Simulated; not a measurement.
**Relaxing an invented SrTe structure**

Computed with DFT PBE, scalar-relativistic, plane waves, PAW. Cutoff 420 eV, Gaussian smearing, Γ-centred meshes. In-plane cell and atoms relax first on a coarse mesh and then on a converged one. The steps can't lower the symmetry of their start. No spin polarisation.

The cell of SrTe is invented: thin slice cut from a crystal along (001) (parent SrTe). Its size is a rough estimate.

Only a and b repeat, and vacuum parts the sheet from its images along c.

```cif
data_structure
_symmetry_space_group_name_H-M 'P 1'
_symmetry_Int_Tables_number 1
_cell_length_a 4.7459
_cell_length_b 4.7459
_cell_length_c 14.0000
_cell_angle_alpha 90.000
_cell_angle_beta 90.000
_cell_angle_gamma 90.000
_cell_volume 315.33
loop_
_atom_site_label
_atom_site_type_symbol
_atom_site_fract_x
_atom_site_fract_y
_atom_site_fract_z
_atom_site_occupancy
Sr1 Sr 0.50000 0.50000 0.50000 1
Te1 Te 0.00000 0.00000 0.50000 1
```

Formation energies are uncorrected and refer to the elements' standard structures at the same level.

Question: Where does the relaxation end?

Answer: The symmetry stays p4/mmm (No. 61). The area per atom shrinks by 7.4 %, from 11.3 to 10.4 Å². The shortest distance goes from 3.36 Å (Sr–Te) to 3.23 Å (Sr–Te). The energy falls by about 0.05 eV/atom (the start's value is from the coarse mesh). The program sets the height of the box itself, so the height of the cell differs between start and end. In-plane cell: a = 4.567 Å, b = 4.567 Å, γ = 90.0°, thickness 0.00 Å between the outermost nuclei. Sr at height 0.00 Å has 4 Te at 3.23 Å; Te at height 0.00 Å has 4 Sr at 3.23 Å.

```
Sr Te
1.0
     4.56746    0.00000    0.00000
     0.00000    4.56746    0.00000
     0.00000    0.00000   23.80000
Sr Te
1 1
Direct
  0.50000 0.50000 0.29412
  0.00000 0.00000 0.29412
```

Question: How does it come out in energy, and is it a metal?

Answer: The formation energy is −1.319 eV/atom and the gap on the 6×6×1 mesh of the 2-atom cell is 2.21 eV.

Whether it is stable depends on the other phases of the system, which aren't compared here.

The last run used Gaussian smearing of 0.02 eV. These runs have no spin–orbit coupling, which can matter for Te. Kohn–Sham gaps at this level usually fall short of measured ones. The missing spin–orbit coupling can work the other way here. The reference form of Te is held partly by dispersion forces, which this level lacks. Symmetry constrained the relaxation, so the result can be a saddle point. In all, the 3 runs took 53 s on 1 thread of Arm Neoverse V1, with other jobs on the host.
